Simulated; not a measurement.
# CuSe (wurtzite type): how the settings move a single-point run

How sensitive is a single-point run of CuSe (wurtzite type) to its settings? A reference run comes first, then two runs with altered input.

Computed with an electronic-structure code (reference: DFT, PBE, all-electron PAW with datasets made for the crystal, scalar-relativistic, unless a step's input says otherwise).

## Step 1: Starting point

Symmetry: P6_3mc, No. 186, hexagonal system. Conventional cell: a = 3.813 Å, b = 3.813 Å, c = 6.603 Å, α = 90.00°, β = 90.00°, γ = 120.00°. Around Cu (site symmetry 3m) lie 4 Se at 2.38 to 2.39 Å. Se (site symmetry 3m) has 4 Cu at 2.38 to 2.39 Å as nearest neighbours.

As a file:

```xyz
4
Lattice="3.8127 0.0000 0.0000 -1.9064 3.3019 0.0000 0.0000 0.0000 6.6028" Properties=species:S:1:pos:R:3 pbc="T T T"
Cu    0.0000    2.2013    0.0529
Cu    1.9064    1.1006    3.3543
Se    0.0000    2.2013    2.4298
Se    1.9064    1.1006    5.7312
```

## Step 2: Reference

Input file input.yaml:

```yaml
crystal:
  lattice:
    - [3.8127338858, 0.0, 0.0]
    - [-1.9063669429, 3.301924403, 0.0]
    - [0.0, 0.0, 6.6027996148]
  atoms:
    - { symbol: Cu, position: [0.3333333333, 0.6666666667, 0.0080084877] }
    - { symbol: Cu, position: [0.6666666667, 0.3333333333, 0.5080084877] }
    - { symbol: Se, position: [0.3333333333, 0.6666666667, 0.3679915123] }
    - { symbol: Se, position: [0.6666666667, 0.3333333333, 0.8679915123] }
kpoints:
  mp_grid: { grid: [10, 10, 5] }
  band_path:
    path:
      - [0.0, 0.0, 0.0]
      - [0.5, 0.0, 0.0]
      - [0.3333333333, 0.3333333333, 0.0]
      - [0.0, 0.0, 0.0]
      - [0.0, 0.0, 0.5]
      - [0.5, 0.0, 0.5]
      - [0.3333333333, 0.3333333333, 0.5]
      - [0.0, 0.0, 0.5]
      - [0.5, 0.0, 0.5]
    npoints: 8
scf:
  occupations: { method: fermi_dirac, width: 0.08 }
hamiltonian:
  xc: pbe
  pseudopotentials: { kind: all_electron, datasets: crystal }
output:
  forces: true
  stress: true
  eigenvalues: true
  efg: { contact_densities: true }
```

On the command line:

```console
> dft run input.yaml --threads 1 --pin off --max-ram 3072MiB --backend cpu --events-out ev --progress --plain --runs-dir out
```

Excerpt of the output:

```text
[...]
Basis set: ecut = 240 eV, 713 PW (Γ), exchange–correlation on 54×54×90 points (8 copies of the dense FFT grid, shifted against one another)
[...]
k-points: 42 of 500 (time reversal used)
[...]
SCF iter   1: F=—  HF=-222322.797132 eV  |F-HF|=—  |Δ(HF+E_count)|=         —  Δρ=1.13e-1  dr2=1.21e1  ethr=3.93e-2  ⟨swp⟩=3.0  Hψ=4765  notcnv=0
preconditioner: auto → Kerker (q_TF=auto, 2.351 Å⁻¹)  [metal: Δε(μ)=0.014 eV  Ē_g=7.141 eV  σ=0.080 eV  W_gap=0.04  n_scr=22 (ndim 8)  ℏωp=23.7 eV  f_vac=0.000  D(μ)=4.55/eV (n_scr^D=36)]
SCF iter   2: F=—  HF=-222324.024671 eV  |F-HF|=—  |Δ(HF+E_count)|=    1.23e0  Δρ=5.74e-2  dr2=3.14e0  ethr=3.57e-2  ⟨swp⟩=3.0  Hψ=2556  notcnv=0
[...]
SCF iter  13: F=—  HF=-222320.408571 eV  |F-HF|=—  |Δ(HF+E_count)|=   5.05e-6  Δρ=6.10e-6  dr2=1.28e-8  ethr=1.00e-12  ⟨swp⟩=1.3  Hψ=898  notcnv=0
SCF iter  14: F=-222320.408571 eV  HF=-222320.408572 eV  |F-HF|=2.91e-8  |Δ(HF+E_count)|=   3.75e-8  Δρ=6.73e-6  dr2=5.88e-8  ethr=1.00e-12  ⟨swp⟩=4.1  Hψ=2958  notcnv=0
[...]
SCF converged after 14 iterations
Free energy (F): -222320.408556 eV
[...]
E sigma→0 (E₀):  -222320.375641 eV
[...]
Fermi energy:    8.896145 eV
[...]
  P = ⅓ Tr σ = 0.0267 GPa (0.267 kbar)
[...]
```

Wall time 83 s (1 thread of Arm Neoverse V2, shared host); peak memory 0.89 GiB.

## Step 3: Variant: mp_grid.grid [12, 12, 6], xc rpbe

Edit input.yaml of step 2 so:

```diff
@@ -11,3 +11,3 @@
 kpoints:
-  mp_grid: { grid: [10, 10, 5] }
+  mp_grid: { grid: [12, 12, 6] }
   band_path:
@@ -27,3 +27,3 @@
 hamiltonian:
-  xc: pbe
+  xc: rpbe
   pseudopotentials: { kind: all_electron, datasets: crystal }
```

On the command line:

```console
> dft run input.yaml --threads 1 --pin off --max-ram 3072MiB --backend cpu --events-out ev --progress --plain --runs-dir out
```

What it wrote (excerpt; [...] marks lines left out):

```text
[...]
Pseudopotentials: kind: all_electron
Pseudopotential: Cu, paw, valence charge 19, recommended cutoff 240 eV (normal), Koelling and Harmon's equation, gaussian nucleus
Pseudopotential: Se, paw, valence charge 16, recommended cutoff 240 eV (normal), Koelling and Harmon's equation, gaussian nucleus
Functional definition: RPBE
[...]
Crystal: 4 atoms, lattice volume = 83.125 Å³
Basis set: ecut = 240 eV, 713 PW (Γ), exchange–correlation on 54×54×90 points (8 copies of the dense FFT grid, shifted against one another)
Bands: 21, of which v1, the nominal top of the filled ones, is band 17 counted from 1 (16 counted from 0)
Symmetry: 12 space group operations
Space group: P63mc (ITA 186), of the structure as read, at distance tolerance 4.4e-5 Å
k-points: 76 of 864 (time reversal used)
[...]
SCF iter   1: F=—  HF=-222344.849347 eV  |F-HF|=—  |Δ(HF+E_count)|=         —  Δρ=1.09e-1  dr2=1.15e1  ethr=3.72e-2  ⟨swp⟩=3.0  Hψ=8527  notcnv=0
[...]
SCF iter  14: F=-222342.888635 eV  HF=-222342.888635 eV  |F-HF|=3.49e-10  |Δ(HF+E_count)|=   4.45e-8  Δρ=5.10e-6  dr2=2.11e-8  ethr=1.51e-11  ⟨swp⟩=4.0  Hψ=4918  notcnv=0
[...]
NSCF: frozen V_eff on 65 k-points
SCF converged after 14 iterations
Free energy (F): -222342.888619 eV
[...]
E sigma→0 (E₀):  -222342.854781 eV
Entropy (-TS):   -0.067674 eV (-16.919 meV/atom)
[...]
  The terms above E_closure are by the made datasets' own strengths, without shells solved beside the bands.
--- Forces (eV/Å), atoms counted from 1 ---
  atom   1  Cu     0.00000000     0.00000000     0.01155840
  atom   2  Cu     0.00000000    -0.00000000     0.01155840
  atom   3  Se     0.00000000     0.00000000    -0.01154450
  atom   4  Se    -0.00000000    -0.00000000    -0.01154450
[...]
--- Stress (GPa, compression-positive) ---
        2.494911      -0.000000       0.000000
       -0.000000       2.494911      -0.000000
        0.000000      -0.000000       2.704134
  P = ⅓ Tr σ = 2.5647 GPa (25.647 kbar)
  It holds what live shells' own plane waves past their cutoff add
--- PAW observables at the nuclei: V_zz in 10²¹ V/m², potentials from the cell's mean, atoms counted from 1 ---
  atom   1  Cu V_zz =    -1.853852   η = 0.0000   by run symmetry: allowed
            electrostatic potential = -3754.561639 V   contact ρ = 147718.813164 e/Å³
  atom   2  Cu V_zz =    -1.853852   η = 0.0000   by run symmetry: allowed
            electrostatic potential = -3754.561639 V   contact ρ = 147718.813164 e/Å³
  atom   3  Se V_zz =    -6.688640   η = 0.0000   by run symmetry: allowed
            electrostatic potential = -4710.053901 V   contact ρ = 263097.160555 e/Å³
  atom   4  Se V_zz =    -6.688640   η = 0.0000   by run symmetry: allowed
            electrostatic potential = -4710.053901 V   contact ρ = 263097.160555 e/Å³
--- Band table (eV; the first three rows and the last of 76) ---
  k-point 0: bands = ["-4.5598", "-3.7861", "3.8222", "5.2525", "5.4596", "5.4596", "5.6269", "5.6269", "6.5960", "6.5960", "6.7088", "6.7088", "6.7433", "9.2866", "9.2866", "10.0408", "10.3052", "10.3052", "11.7813"]
[...]
```

Wall time 96 s (1 thread of Arm Neoverse V2, shared host); peak memory 1 GiB.

Total energies don't compare across a change of functional; the pressure goes from 0.0 to 2.6 GPa. The k-point mesh changed too.

## Step 4: Changed: occupations.width 0.01, dr2_threshold 1.0e-06

Edit input.yaml of step 2 so:

```diff
@@ -25,3 +25,4 @@
 scf:
-  occupations: { method: fermi_dirac, width: 0.08 }
+  occupations: { method: fermi_dirac, width: 0.01 }
+  convergence: { dr2_threshold: 1.0e-06 }
 hamiltonian:
```

On the command line:

```console
> dft run input.yaml --threads 1 --pin off --max-ram 3072MiB --backend cpu --events-out ev --progress --plain --runs-dir out
```

What it wrote (excerpt; [...] marks lines left out):

```text
Warning: scf.convergence.dr2_threshold = 1e-6 eV is looser than this run's default, which is 1e-7 eV or tighter. The error in the forces grows as the threshold's square root, so leave the key out unless less accurate forces are enough
Warning: output.stress: scf.convergence.dr2_threshold = 1e-6 eV is looser than the 1.25e-7 eV advised for a printed stress on datasets or a basis made for the crystal, by an estimate of what a threshold leaves in their stress. Set scf.convergence.dr2_threshold to 1.25e-7 eV or tighter
[...]
Pseudopotentials: kind: all_electron
Pseudopotential: Cu, paw, valence charge 19, recommended cutoff 240 eV (normal), Koelling and Harmon's equation, gaussian nucleus
Pseudopotential: Se, paw, valence charge 16, recommended cutoff 240 eV (normal), Koelling and Harmon's equation, gaussian nucleus
Functional definition: PBE
[...]
Crystal: 4 atoms, lattice volume = 83.125 Å³
Basis set: ecut = 240 eV, 713 PW (Γ), exchange–correlation on 54×54×90 points (8 copies of the dense FFT grid, shifted against one another)
[...]
--- Stress (GPa, compression-positive) ---
       -0.155396      -0.000000       0.000000
       -0.000000      -0.155396      -0.000000
        0.000000      -0.000000       0.040519
  P = ⅓ Tr σ = -0.0901 GPa (-0.901 kbar)
  It holds what live shells' own plane waves past their cutoff add
--- PAW observables at the nuclei: V_zz in 10²¹ V/m², potentials from the cell's mean, atoms counted from 1 ---
  atom   1  Cu V_zz =    -1.877788   η = 0.0000   by run symmetry: allowed
            electrostatic potential = -3754.277665 V   contact ρ = 147630.212751 e/Å³
  atom   2  Cu V_zz =    -1.877788   η = 0.0000   by run symmetry: allowed
            electrostatic potential = -3754.277665 V   contact ρ = 147630.212751 e/Å³
  atom   3  Se V_zz =    -7.347609   η = 0.0000   by run symmetry: allowed
            electrostatic potential = -4709.750820 V   contact ρ = 262951.047336 e/Å³
  atom   4  Se V_zz =    -7.347609   η = 0.0000   by run symmetry: allowed
            electrostatic potential = -4709.750820 V   contact ρ = 262951.047336 e/Å³
--- Band table (eV; the first three rows and the last of 42) ---
  k-point 0: bands = ["-4.7110", "-3.9356", "3.6726", "5.1204", "5.3248", "5.3248", "5.4927", "5.4927", "6.4556", "6.4556", "6.5677", "6.5677", "6.5984", "9.1623", "9.1623", "9.9179", "10.1836", "10.1836", "11.5176"]
[...]
```

Run time: 70 s. Hardware: 1 thread of Arm Neoverse V2, shared host; peak memory 0.9 GiB.

Changing the smearing and convergence setting moves the energy by -0.7 meV/atom (σ→0 values). Cost: 11 SCF cycles against 14.

## Step 5: All runs together

```
                                             run     ending        energy change  pressure (GPa)  gap (eV)  force (eV/Å)  cycles  time
                                       reference  converged                    0             0.0      0.00          0.00      14  83 s
            1: mp_grid.grid [12, 12, 6], xc rpbe  converged       not comparable             2.6      0.00          0.01      14  96 s
2: occupations.width 0.01, dr2_threshold 1.0e-06  converged  -0.7 meV/atom (σ→0)            -0.1      0.00          0.01      11  70 s
```

Residual by cycle in the longest SCF loop of each run; runs are numbered as in the table. The quantity is the density residual dr2, in eV.

```
cycle  reference    run 1    run 2
    1       12.1     11.5       12
    2       3.14     2.75     3.09
    3        0.8    0.863    0.794
    5     0.0193   0.0167   0.0184
    6    0.00979  0.00892  0.00953
    7     7.4e-4   5.2e-4   7.2e-4
    8     5.3e-5   1.3e-4   4.8e-5
    9     1.1e-5   1.8e-5   1.3e-5
   10     2.8e-6   3.1e-6   2.3e-6
   12     6.7e-9   4.7e-8        -
   13     1.3e-8   5.1e-9        -
   14     5.9e-8   2.1e-8        -
```

«occupations.width 0.01, dr2_threshold 1.0e-06» moves the energy by -0.7 meV/atom. The pressure spans -0.1 to 2.6 GPa over the reference and the converged variants.
